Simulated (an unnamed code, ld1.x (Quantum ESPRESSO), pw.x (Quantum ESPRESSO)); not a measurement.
**Mo: does the TM potential hold in the solid?**

Mo (Z = 42), norm-conserving Troullier–Martins (Kleinman–Bylander form), made with ld1.x (Quantum ESPRESSO) 7.5 (PBEsol, scalar-relativistic). Core [Kr], reference 4d5 5s1 5p0. Waves: 5p (bound, empty): rc 4.20 bohr; 4d (bound): rc 2.00 bohr; 5s (bound): rc 2.30 bohr. Local part: the s channel. Core correction: none.

Atomic tests: cutoffs needed: 40 Ry and 45 Ry (the cutoffs (Ry, on a coarse ladder) from which the occupation-weighted sum of valence levels, in a spherical-Bessel basis at the reference potential, stays within 10 and 1 mRy of its value at 400 Ry); ghost test: no extra level below or beside the all-electron valence levels (p, d, s, f tested) (spherical-Bessel basis up to 400 Ry, 20 bohr box); largest excitation error: -289 meV (all-electron minus pseudo) for 4d3 5s0 5p0, out of 7 test configurations.

Crystal test: bcc Mo in pw.x 7.5, no spin, 15³ k-points, Fermi–Dirac smearing 0.01 Ry, cutoffs 55/220 Ry. The reference is all-electron LAPW (unnamed code) with the same functional, mesh and smearing; V0 and B0 come from Birch–Murnaghan fits to the pressures at five volumes. Errors are pseudo minus all-electron; Δ is the rms difference of the E(V) curves that follow from these fits, minima aligned, over ±6 % about the mean V0. Mesh and smearing are coarse, so the numbers serve the comparison and aren't converged zero-temperature values; the lattice is a test structure that the element need not adopt.

| V (Å³/atom) | P all-electron (GPa) | P pseudo (GPa) |
| --- | --- | --- |
| 14.561 | 16.26 | 38.64 |
| 14.944 | 7.74 | 28.46 |
| 15.327 | 0.24 | 19.48 |
| 15.710 | -6.34 | 11.54 |
| 16.093 | -12.13 | 4.52 |

All-electron: a0 = 3.131 Å (V0 = 15.34 Å³/atom), B0 = 279.7 GPa.

Pseudopotential: mean pressure error (GPa): +19.37. The pressure does not cross zero within the volumes sampled, so no fit is given. The largest radius (4.20 bohr) exceeds half the bond length (2.56 bohr), so the spheres overlap, which is one possible source of error among others. This is a poor potential for the solid.

Task: At the middle volume, how do free energy and pressure move when the wave cutoff is lowered (ecutrho kept at four times it)?

Result:

| cutoff (Ry) | shift of F (meV/atom) | shift of P (GPa) |
| --- | --- | --- |
| 25 | +2276.2 | -86.37 |
| 33 | +259.8 | -16.59 |
| 44 | +5.7 | -0.76 |

The run at the middle volume (120 k-points, 7 iterations) took about 6.7 s on one core of a shared host (Neoverse-V1, 32 threads, 247 GiB, load 9).
